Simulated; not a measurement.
Calculated with an electronic-structure code: CaSiHC, relaxation

Input:

```yaml
crystal:
  lattice:
    - [3.808393, 0.0, 0.0]
    - [-1.904196, 3.298168, 0.0]
    - [0.0, 0.0, 4.433676]
  atoms:
    - { symbol: H, position: [0.6667, 0.3333, 0.925] }
    - { symbol: Si, position: [0.3333, 0.6667, 0.4337] }
    - { symbol: C, position: [0.6667, 0.3333, 0.5568] }
    - { symbol: Ca, position: [0.0, 0.0, 0.0] }
  symmetry: { tolerance: 0.0003 }
kpoints:
  mp_grid: { grid: [8, 8, 6], shift: [0, 0, 0] }
magnetization:
  spin_polarized: false
scf:
  occupations: { method: fermi_dirac }
  lower_state_search: "off"
hamiltonian:
  pseudopotentials: { kind: paw }
  xc: r2scan
basis:
  ecutwfc: 500
  fft_grid_basis: typed
relax:
  max_steps: 60
  cell: { p_target: 0.0 }
output:
  forces: true
  stress: true
  eigenvalues: true
  bader: true
  populations: true
  elf: true
  write_potential: true
  volumetric_format: npy
  dos:
    e_range: [-12, 8]
    de: 0.05
    projected: { site_lists: { C: [C], Ca: [Ca], H: [H], Si: [Si] } }
checkpoint:
  read: saved_state
```

The command:

```bash
dft run input.yaml --threads 2 --pin off --max-ram 3584MiB --backend cpu --events-out ev --progress --plain --runs-dir out
```

Origin of the cell: a known structure type with other elements, at an estimated volume, so it need not be a known compound.

The smearing width isn't typed, so it takes its default of 0.1 eV.

The saved state is a converged single point of the same cell.

Steps («new basis» is an SCF on plane waves selected anew at the same cell):

```csv
step,ΔF (meV/atom),max force component (eV/Å),P (GPa),volume (Å³),SCF iterations,step was
1,0.0,1.332,-9.51,55.69,6,accepted
2,-150.3,1.434,-5.05,51.78,8,accepted
3,-257.1,0.567,1.73,49.16,7,accepted
4,-262.6,1.852,0.28,51.06,7,accepted
5,-249.0,1.310,-4.33,52.49,8,rejected
6,-269.9,0.662,2.03,49.54,10,accepted
7,-276.1,0.231,-0.82,50.38,7,accepted
8,-277.3,0.025,-0.14,50.23,6,accepted
9,-277.4,0.012,-0.05,50.16,5,accepted
10,-277.5,0.018,0.04,50.06,6,accepted
11,-277.5,0.011,0.03,50.01,6,accepted
12,-277.6,0.025,0.01,49.90,7,accepted
13,-280.2,0.203,0.04,49.52,8,accepted
14,-293.0,0.395,1.86,48.33,8,accepted
15,-303.3,0.494,2.74,48.14,7,accepted
16,-286.2,0.639,-1.28,52.65,9,rejected
17,-313.2,0.203,0.90,49.62,13,accepted
18,-316.9,0.120,0.15,50.34,7,accepted
19,-317.3,0.140,0.29,50.87,7,accepted
20,-318.2,0.072,0.07,50.93,6,accepted
21,-318.2,0.041,0.00,51.05,5,accepted
22,-318.3,0.001,0.01,51.03,4,accepted
23,-319.7,0.020,0.14,51.03,6,new basis
24,-319.8,0.008,0.05,51.27,6,accepted
25,-319.8,0.005,0.02,51.34,6,accepted
26,-319.8,0.005,0.02,51.34,5,new basis
```

Before:

Space group P3m1 (No. 156); the run's cell has a = 3.808 Å, b = 3.808 Å, c = 4.434 Å, α = 90.00°, β = 90.00°, γ = 120.00°. Shortest distances: C–H 1.63 Å, Ca–H 2.22 Å, C–Si 2.27 Å, Ca–Si 2.92 Å, C–Ca 2.95 Å, H–Si 3.09 Å.

The relaxed structure.

Space group P3m1 (No. 156); the run's cell has a = 3.246 Å, b = 3.246 Å, c = 5.627 Å, α = 90.00°, β = 90.00°, γ = 120.00°. Shortest distances: C–H 1.17 Å, C–Si 2.00 Å, Ca–H 2.23 Å, H–Si 2.65 Å, C–Ca 3.03 Å, Ca–Si 3.17 Å.

```xyz
4
Lattice="3.2457 0.0000 0.0000 -1.6228 2.8108 0.0000 0.0000 0.0000 5.6275" Properties=species:S:1:pos:R:3 pbc="T T T"
H     1.6228    0.9369    4.5629
Si    0.0000    1.8739    2.6901
C     1.6228    0.9369    3.3880
Ca    0.0000    0.0000    0.1384
```

| Item | Value |
| --- | --- |
| Free energy lowered by | 319.8 meV/atom |
| Volume change | -7.81 % |
| Final pressure | 0.02 GPa |
| Relaxation steps listed | 26 |

Caveats: no moments, though an odd count or open d shells may carry them; the relaxation held the start's symmetry, so the end may be a saddle point.

The run took 3.8 min on 2 threads of Arm Neoverse V1, on a shared host, peak memory 0.53 GiB, from a saved density.
